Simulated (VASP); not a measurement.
# S (Fm-3m) in VASP: further runs

Aim: see how the results for S move with the level of theory and the settings. Levels: PBE, r2SCAN. Tasks: density of states, electric field gradients.

All numbers are computed with VASP 6.6.1; they aren't measurements. Logs are shortened: lines on timing, memory, paths and dates and some standing lists are left out, and cuts for length are marked.

### 1 The structure

It takes space group Fm-3m (No. 225, cubic). Conventional cell: a = 3.988 Å, b = 3.988 Å, c = 3.988 Å, α = 90.00°, β = 90.00°, γ = 90.00°. S (site symmetry m-3m) is surrounded by 12 S at 2.82 Å.

This isn't the form of S at room conditions, which is orthorhombic, of S8 rings.

### 2 Density of states, PBE

Input file POSCAR:

```
S
1.0
    0.0000000000      1.9939585068      1.9939585068
    1.9939585068      0.0000000000      1.9939585068
    1.9939585068      1.9939585068      0.0000000000
S
1
Direct
    0.0000000000      0.0000000000      0.0000000000
```

Input file INCAR.step1:

```
PREC = Accurate
ENCUT = 520
EDIFF = 1E-6
ISMEAR = -1
SIGMA = 0.03
LREAL = F
LASPH = T
NELM = 60
ALGO = Normal
ISIF = 2
LWAVE = F
LCHARG = T
GGA = PE
NBANDS = 9
```

Input file KPOINTS.step1:

```
Automatic mesh
0
Gamma
  16 16 16
```

Input file INCAR.step2:

```
PREC = Accurate
ENCUT = 520
EDIFF = 1E-6
ISMEAR = -5
SIGMA = 0.03
LREAL = F
LASPH = T
NELM = 60
ALGO = Normal
ISIF = 2
LWAVE = F
LCHARG = F
GGA = PE
LORBIT = 10
NBANDS = 9
NEDOS = 1001
ICHARG = 11
```

Input file KPOINTS.step2:

```
Automatic mesh
0
Gamma
  24 24 24
```

Potentials or basis: VASP PAW PBE potentials, release 64 (S).

The run is started by

```bash
$ cat potpaw_PBE.64/S/POTCAR > POTCAR
$ cp INCAR.step1 INCAR
$ cp KPOINTS.step1 KPOINTS
$ mpirun -np 1 vasp_std > vasp.out
$ cp INCAR.step2 INCAR
$ cp KPOINTS.step2 KPOINTS
$ mpirun -np 1 vasp_std > vasp.out
```

OUTCAR:

```text
PREC = Accurate
   ENCUT = 520
   EDIFF = 1E-6
   ISMEAR = -5
   LREAL = F
   LASPH = T
   NELM = 60
   ISIF = 2
   GGA = PE
   LORBIT = 10
   ICHARG = 11

 ion  position               nearest neighbor table
   1  0.000  0.000  0.000-

  LATTYP: Found a face centered cubic cell.
 ALAT       =     3.9879170136

  Lattice vectors:

 A1 = (   0.0000000000,   1.9939585068,   1.9939585068)
 A2 = (   1.9939585068,   0.0000000000,   1.9939585068)
 A3 = (   1.9939585068,   1.9939585068,   0.0000000000)

Analysis of symmetry for initial positions (statically):
=====================================================================
 Subroutine PRICEL returns:
 Original cell was already a primitive cell.

 Routine SETGRP: Setting up the symmetry group for a
 face centered cubic supercell.

 Subroutine GETGRP returns: Found 48 space group operations
 (whereof 48 operations were pure point group operations)
 out of a pool of 48 trial point group operations.

The static configuration has the point symmetry O_h .

Analysis of symmetry for dynamics (positions and initial velocities):
=====================================================================
 Subroutine PRICEL returns:
 Original cell was already a primitive cell.

 Routine SETGRP: Setting up the symmetry group for a
 face centered cubic supercell.

 Subroutine GETGRP returns: Found 48 space group operations
 (whereof 48 operations were pure point group operations)
 out of a pool of 48 trial point group operations.

The dynamic configuration has the point symmetry O_h .

 Subroutine INISYM returns: Found 48 space group operations
 (whereof 48 operations are pure point group operations),
 and found     1 'primitive' translations

----------------------------------------------------------------------------------------

                                     Primitive cell

  volume of cell :      15.8554

  direct lattice vectors                    reciprocal lattice vectors
     0.000000000  1.993958507  1.993958507    -0.250757475  0.250757475  0.250757475
     1.993958507  0.000000000  1.993958507     0.250757475 -0.250757475  0.250757475
     1.993958507  1.993958507  0.000000000     0.250757475  0.250757475 -0.250757475

  length of vectors
     2.819883163  2.819883163  2.819883163     0.434324687  0.434324687  0.434324687
[... 80 lines left out ...]
   NELM   =     60;   NELMIN=  2; NELMDL=  0     # of ELM steps
   EDIFF  = 0.1E-05   stopping-criterion for ELM
   LREAL  =      F    real-space projection
   EDIFFG = 0.1E-04   stopping-criterion for IOM
   NSW    =      0    number of steps for IOM
   IBRION =     -1    ionic relax: 0-MD 1-quasi-New 2-CG
   NFREE  =      0    steps in history (QN), initial steepest desc. (CG)
   ISIF   =      2    stress and relaxation
   ISYM   =      2    0-nonsym 1-usesym 2-fastsym
   POTIM  = 0.5000    time-step for ionic-motion
   TEBEG  =    0.0;   TEEND  =   0.0 temperature during run
   PSTRESS=    0.0 pullay stress
   NELECT =       6.0000    total number of electrons
   NUPDOWN=      -1.0000    fix difference up-down
   EMIN   =  10.00;   EMAX   =-10.00  energy-range for DOS
   EFERMI =   0.00;   METHOD = LEGACY
   ISMEAR =    -5;   SIGMA  =   0.03  broadening in eV -4-tet -1-fermi 0-gaus
   EFERMI_NEDOS =   21; number of points for ismear=-14 and -15
   IALGO  =     38    algorithm
   IMIX   =      4    mixing-type and parameters
     AMIX     =   0.40;   BMIX     =  1.00
     AMIX_MAG =   1.60;   BMIX_MAG =  1.00
  volume/ion in A,a.u.               =      15.86       107.00
  Fermi-wavevector in a.u.,A,eV,Ry     =   1.184129  2.237680 19.077575  1.402162
  Thomas-Fermi vector in A             =   2.320350
   LORBIT       =     10    0 simple, 1 ext, 2 COOP (PROOUT), +10 PAW based schemes
   GGA     = PE    functional components
   LHFCALC =     F    Hartree Fock is set to
   AEXX    =    0.0000 exact exchange contribution
   IVDW    =     0    specifies the selected vdW correction
   LEPSILON=     F    determine dielectric tensor
   LRPA    =     F    only Hartree local field effects (RPA)
 non-spin polarized calculation
 Fermi weights with tetrahedron method with Bloechl corrections
  energy-cutoff  :      520.00
  volume of cell :       15.86
 maximum number of plane-waves:       444
 NGX is ok and might be reduce to    24

 number of electron       5.9999999 magnetization

 Free energy of the ion-electron system (eV)
  ---------------------------------------------------
  ext. energy  EPLUGINS =         0.00000000
  ---------------------------------------------------
  free energy    TOTEN  =        -2.82943462 eV

  energy without entropy =       -2.82943462  energy(sigma->0) =       -2.82943462

 E-fermi :   7.4320     XC(G=0): -11.1701

 val. band max:        7.4479683699   @ k =   0.2083   0.2083   0.0000
 cond. band min:       7.3524753831   @ k =  -0.1667   0.1667   0.0000
 fundamental gap:     -0.0954929868
 Fermi energy:         7.4320327877

 k-point     1 :       0.0000    0.0000    0.0000
  band No.  band energies     occupation
      1      -9.2736      2.00000
      2      10.6093      0.00000
      3      10.6093      0.00000
      4      10.6093      0.00000
      5      19.5401      0.00000
      6      19.5401      0.00000
      7      19.5401      0.00000
      8      21.7857      0.00000
      9      24.8609      0.00000
[... 265 lines left out ...]
 k-point    24 :       0.4583    0.0417    0.0000
  band No.  band energies     occupation
      1      -5.4245      2.00000
      2       0.4670      2.00000
      3       9.1906      0.00000
      4       9.2203      0.00000
      5      17.0867      0.00000
      6      18.6077      0.00000
      7      19.0460      0.00000
      8      24.9714      0.00000
      9      27.9051      0.00000

 [... further k-points ...]
[... 5 lines left out ...]
  --------------------------------------------------------------------------------------
  -------------------------------------------------------------------------------------
  Total       -0.0077526     -0.0077526     -0.0077526      0.0000000     -0.0000000     -0.0000000
  in kB       -0.7833881     -0.7833881     -0.7833881      0.0000000     -0.0000000     -0.0000000
  external PRESSURE =      -0.7833881 kB  Pullay stress =       0.0000000 kB

 VOLUME and BASIS-vectors are now :
 -----------------------------------------------------------------------------
  energy-cutoff  :      520.00
  volume of cell :       15.86
      direct lattice vectors                 reciprocal lattice vectors
     0.000000000  1.993958507  1.993958507    -0.250757475  0.250757475  0.250757475
     1.993958507  0.000000000  1.993958507     0.250757475 -0.250757475  0.250757475
     1.993958507  1.993958507  0.000000000     0.250757475  0.250757475 -0.250757475

 POSITION                                       TOTAL-FORCE (eV/Angst)
 -----------------------------------------------------------------------------------
      0.00000      0.00000      0.00000         0.000000      0.000000      0.000000
 -----------------------------------------------------------------------------------
    total drift:                               -0.000000     -0.000000     -0.000000

  FREE ENERGIE OF THE ION-ELECTRON SYSTEM (eV)
  ---------------------------------------------------
  free  energy   TOTEN  =        -2.8294346164 eV

  energy  without entropy=       -2.8294346164  energy(sigma->0) =       -2.82943462

 total charge

# of ion       s       p       d       tot
------------------------------------------
    1        1.442   2.022   0.000   3.464
```

OUTCAR.step1:

```text
PREC = Accurate
   ENCUT = 520
   EDIFF = 1E-6
   ISMEAR = -1
   LREAL = F
[... 505 lines left out ...]

 POSITION                                       TOTAL-FORCE (eV/Angst)
 -----------------------------------------------------------------------------------
      0.00000      0.00000      0.00000         0.000000      0.000000      0.000000
 -----------------------------------------------------------------------------------
    total drift:                               -0.000000      0.000000     -0.000000

  FREE ENERGIE OF THE ION-ELECTRON SYSTEM (eV)
  ---------------------------------------------------
  free  energy   TOTEN  =        -2.8360954676 eV

  energy  without entropy=       -2.8344315920  energy(sigma->0) =       -2.83526353
```

OSZICAR.step1:

```text
N       E                     dE             d eps       ncg     rms          rms(c)
DAV:   1     0.746381470279E+01    0.74638E+01   -0.29885E+03  2706   0.563E+02
DAV:   2    -0.262573908423E+01   -0.10090E+02   -0.96734E+01  3948   0.749E+01
DAV:   3    -0.283829670940E+01   -0.21256E+00   -0.20170E+00  2977   0.930E+00
DAV:   4    -0.283899219015E+01   -0.69548E-03   -0.69539E-03  3701   0.594E-01
DAV:   5    -0.283899353836E+01   -0.13482E-05   -0.13481E-05  3067   0.192E-02    0.767E+00
DAV:   6    -0.283640197455E+01    0.25916E-02   -0.39064E-03  2823   0.343E-01    0.458E+00
DAV:   7    -0.283615146255E+01    0.25051E-03   -0.59794E-03  2796   0.445E-01    0.137E-01
DAV:   8    -0.283609454489E+01    0.56918E-04   -0.29889E-04  2839   0.944E-02    0.181E-02
DAV:   9    -0.283609546762E+01   -0.92273E-06   -0.24164E-06  3196   0.123E-02
   1 F= -.28360955E+01 E0= -.28352635E+01  d E =-.166388E-02
```

It took 28 s on 1 thread of AMD EPYC 9R45 (Zen 5), shared host; peak memory 0.13 GiB.

What came out:

```
Valence electrons inside the program's atomic spheres : S 3.46
```

States per cell in windows of 0.5 eV (zero at the Fermi level; states under -8 eV left out):
```tsv
from (eV)	total	S1_p	S1_s	S1_d
-8.0	0.00	0.00	0.00	0.00
-7.5	0.04	0.02	0.00	0.00
-7.0	0.10	0.04	0.00	0.00
-6.5	0.19	0.08	0.00	0.00
-6.0	0.32	0.14	0.01	0.00
-5.5	0.39	0.17	0.02	0.00
-5.0	0.25	0.11	0.02	0.00
-4.5	0.21	0.10	0.02	0.00
-4.0	0.23	0.11	0.01	0.00
-3.5	0.26	0.12	0.01	0.00
-3.0	0.24	0.12	0.01	0.00
-2.5	0.28	0.14	0.01	0.00
-2.0	0.29	0.15	0.01	0.00
-1.5	0.33	0.18	0.01	0.00
-1.0	0.45	0.26	0.01	0.00
-0.5	0.41	0.24	0.01	0.00
0.0	0.40	0.25	0.01	0.00
0.5	0.42	0.27	0.00	0.00
1.0	0.38	0.26	0.00	0.00
1.5	0.39	0.28	0.00	0.00
2.0	0.23	0.17	0.00	0.00
2.5	0.15	0.11	0.00	0.00
3.0	0.03	0.02	0.00	0.00
3.5	0.00	0.00	0.00	0.00
4.0	0.00	0.00	0.00	0.00
4.5	0.00	0.00	0.00	0.00
5.0	0.00	0.00	0.00	0.00
5.5	0.03	0.00	0.00	0.00
6.0	0.08	0.00	0.00	0.00
6.5	0.12	0.00	0.00	0.00
7.0	0.16	0.01	0.00	0.00
7.5	0.18	0.01	0.00	0.00
```

Caveat: tetrahedron occupations give inexact forces and stress in metals.

### 3 Electric field gradients, PBE (volume scaled by 1.05, PAW files)

Input file INCAR:

```
ALGO     = Normal         # electronic algorithm
EDIFF    = 1E-8           # SCF threshold, eV
ENCUT    = 520            # plane-wave cutoff, eV
GGA      = PE             # functional
ISIF     = 2              # what is computed and relaxed
ISMEAR   = -1             # smearing method
LASPH    = True           # aspherical terms in the spheres
LCHARG   = False          # write CHGCAR
LEFG     = True         
LREAL    = False          # projectors in reciprocal space
LWAVE    = False          # write WAVECAR
NBANDS   = 9              # bands
NELM     = 60             # most SCF steps
PREC     = Accurate       # precision mode
SIGMA    = 0.03           # smearing width, eV
```

Input file KPOINTS:

```
k-points
0
Gamma
  16 16 16
```

Input file POSCAR:

```
S
1.0
    0.0000000000      2.0266521619      2.0266521619
    2.0266521619      0.0000000000      2.0266521619
    2.0266521619      2.0266521619      0.0000000000
S
1
Direct
    0.0000000000      0.0000000000      0.0000000000
```

Potentials or basis: VASP PAW PBE potentials, release 64 (S).

The run is started by

```bash
$ cat potpaw_PBE.64/S/POTCAR > POTCAR
$ mpirun -np 1 vasp_std > vasp.out
```

OUTCAR:

```text
EDIFF = 1E-8
   ENCUT = 520
   GGA = PE
   ISIF = 2
   ISMEAR = -1
   LASPH = True
   LREAL = False
   NELM = 60
   PREC = Accurate

 ion  position               nearest neighbor table
   1  0.000  0.000  0.000-

  LATTYP: Found a face centered cubic cell.
 ALAT       =     4.0533043238

  Lattice vectors:

 A1 = (   0.0000000000,   2.0266521619,   2.0266521619)
 A2 = (   2.0266521619,   0.0000000000,   2.0266521619)
 A3 = (   2.0266521619,   2.0266521619,   0.0000000000)

Analysis of symmetry for initial positions (statically):
=====================================================================
 Subroutine PRICEL returns:
 Original cell was already a primitive cell.

 Routine SETGRP: Setting up the symmetry group for a
 face centered cubic supercell.

 Subroutine GETGRP returns: Found 48 space group operations
 (whereof 48 operations were pure point group operations)
 out of a pool of 48 trial point group operations.

The static configuration has the point symmetry O_h .

Analysis of symmetry for dynamics (positions and initial velocities):
=====================================================================
 Subroutine PRICEL returns:
 Original cell was already a primitive cell.

 Routine SETGRP: Setting up the symmetry group for a
 face centered cubic supercell.

 Subroutine GETGRP returns: Found 48 space group operations
 (whereof 48 operations were pure point group operations)
 out of a pool of 48 trial point group operations.

The dynamic configuration has the point symmetry O_h .

[... 148 lines left out ...]
 cond. band min:       6.7560942865   @ k =  -0.3125   0.1250   0.0000
 fundamental gap:      0.0154010550
 Fermi energy:         6.7441557536

 k-point     1 :       0.0000    0.0000    0.0000
  band No.  band energies     occupation
      1      -9.4900      2.00000
      2       9.6637      0.00000
      3       9.6637      0.00000
      4       9.6637      0.00000
      5      18.8267      0.00000
      6      18.8267      0.00000
      7      18.8267      0.00000
      8      20.3510      0.00000
      9      23.9277      0.00000
[... 265 lines left out ...]
 k-point    24 :      -0.0625    0.0625    0.0000
  band No.  band energies     occupation
      1      -9.2573      2.00000
      2       8.6151      0.00000
      3       9.1862      0.00000
      4       9.6392      0.00000
      5      18.3698      0.00000
      6      19.0763      0.00000
      7      19.2989      0.00000
      8      21.1378      0.00000
      9      22.8873      0.00000

 [... further k-points ...]
[... 5 lines left out ...]
  --------------------------------------------------------------------------------------
  -------------------------------------------------------------------------------------
  Total       -0.3826946     -0.3826946     -0.3826946      0.0000000     -0.0000000      0.0000000
  in kB      -36.8294513    -36.8294513    -36.8294513      0.0000000     -0.0000000      0.0000000
  external PRESSURE =     -36.8294513 kB  Pullay stress =       0.0000000 kB

 VOLUME and BASIS-vectors are now :
 -----------------------------------------------------------------------------
  energy-cutoff  :      520.00
  volume of cell :       16.65
      direct lattice vectors                 reciprocal lattice vectors
     0.000000000  2.026652162  2.026652162    -0.246712292  0.246712292  0.246712292
     2.026652162  0.000000000  2.026652162     0.246712292 -0.246712292  0.246712292
     2.026652162  2.026652162  0.000000000     0.246712292  0.246712292 -0.246712292

 POSITION                                       TOTAL-FORCE (eV/Angst)
 -----------------------------------------------------------------------------------
      0.00000      0.00000      0.00000         0.000000     -0.000000      0.000000
 -----------------------------------------------------------------------------------
    total drift:                               -0.000000     -0.000000      0.000000

  FREE ENERGIE OF THE ION-ELECTRON SYSTEM (eV)
  ---------------------------------------------------
  free  energy   TOTEN  =        -2.8265307872 eV

  energy  without entropy=       -2.8247414385  energy(sigma->0) =       -2.82563611

 Electric field gradients (V/A^2)
---------------------------------------------------------------------
 ion       V_xx      V_yy      V_zz      V_xy      V_xz      V_yz
---------------------------------------------------------------------
   1      -0.000    -0.000    -0.000    -0.000    -0.000    -0.000
---------------------------------------------------------------------

 Electric field gradients after diagonalization (V/A^2)
 (convention: |V_zz| > |V_xx| > |V_yy|)
----------------------------------------------------------------------
 ion       V_xx      V_yy      V_zz     asymmetry (V_yy - V_xx)/ V_zz
----------------------------------------------------------------------
   1       0.000     0.000    -0.000       0.000
----------------------------------------------------------------------

           NMR quadrupolar parameters

 Cq : quadrupolar parameter    Cq=e*Q*V_zz/h
 eta: asymmetry parameters     (V_yy - V_xx)/ V_zz
 Q  : nuclear electric quadrupole moment in mb (millibarn)
----------------------------------------------------------------------
 ion       Cq(MHz)       eta       Q (mb)
----------------------------------------------------------------------
   1      -0.000       0.000       1.000
----------------------------------------------------------------------
```

OSZICAR:

```text
N       E                     dE             d eps       ncg     rms          rms(c)
DAV:   1     0.819273816885E+01    0.81927E+01   -0.29044E+03  2642   0.553E+02
DAV:   2    -0.259394079821E+01   -0.10787E+02   -0.10365E+02  3830   0.763E+01
DAV:   3    -0.282980490852E+01   -0.23586E+00   -0.23437E+00  3090   0.997E+00
DAV:   4    -0.283046801707E+01   -0.66311E-03   -0.66295E-03  3648   0.630E-01
DAV:   5    -0.283046916774E+01   -0.11507E-05   -0.11505E-05  3087   0.228E-02    0.686E+00
DAV:   6    -0.282705217716E+01    0.34170E-02   -0.48663E-03  2872   0.377E-01    0.408E+00
DAV:   7    -0.282659359172E+01    0.45859E-03   -0.72262E-03  2826   0.480E-01    0.152E-01
DAV:   8    -0.282652971447E+01    0.63877E-04   -0.36173E-04  2853   0.102E-01    0.198E-02
DAV:   9    -0.282653049878E+01   -0.78430E-06   -0.27261E-06  3213   0.133E-02    0.586E-03
DAV:  10    -0.282653065414E+01   -0.15536E-06   -0.46808E-07  3141   0.515E-03    0.228E-03
DAV:  11    -0.282653079201E+01   -0.13787E-06   -0.57174E-08  3246   0.162E-03    0.499E-04
DAV:  12    -0.282653078723E+01    0.47858E-08   -0.79815E-10  1557   0.234E-04
   1 F= -.28265308E+01 E0= -.28256361E+01  d E =-.178935E-02
```

stdout:

```text
POSCAR found type information on POSCAR S
 POSCAR found :  1 types and       1 ions
 scaLAPACK will be used
 LDA part: xc-table for (Slater+PW92), standard interpolation
 POSCAR, INCAR and KPOINTS ok, starting setup
 FFT: planning ... GRIDC
 FFT: planning ... GRID_SOFT
 FFT: planning ... GRID
 WAVECAR not read
 entering main loop
ion   1
```

Run time: 12 s. Hardware: 1 thread of AMD EPYC 9R45 (Zen 5), shared host; peak memory 0.11 GiB.

Results:

```
Free energy            : -2.8265 eV
Pressure               : -3.7 GPa
Band gap on the k mesh : none (metal or under the smearing width)
```

Levels at points of the mesh, in eV from the Fermi level:
| k point | band 1 | band 2 | band 3 | band 4 | band 5 | band 6 | band 7 |
| --- | --- | --- | --- | --- | --- | --- | --- |
| (0.00, 0.00, 0.00) | -16.23 | 2.92 | 2.92 | 2.92 | 12.08 | 12.08 | 12.08 |
| (0.50, 0.00, 0.00) | -12.46 | -6.98 | 1.72 | 1.72 | 9.28 | 11.34 | 11.34 |
| (0.50, 0.50, 0.00) | -10.97 | -6.05 | -0.80 | -0.80 | 5.51 | 6.11 | 21.39 |

Electric field gradients, principal values (V/Å²):
```
atom    Vxx    Vyy    Vzz
 1 S  0.000  0.000  0.000
```

(Continued in part 2 of 2.)
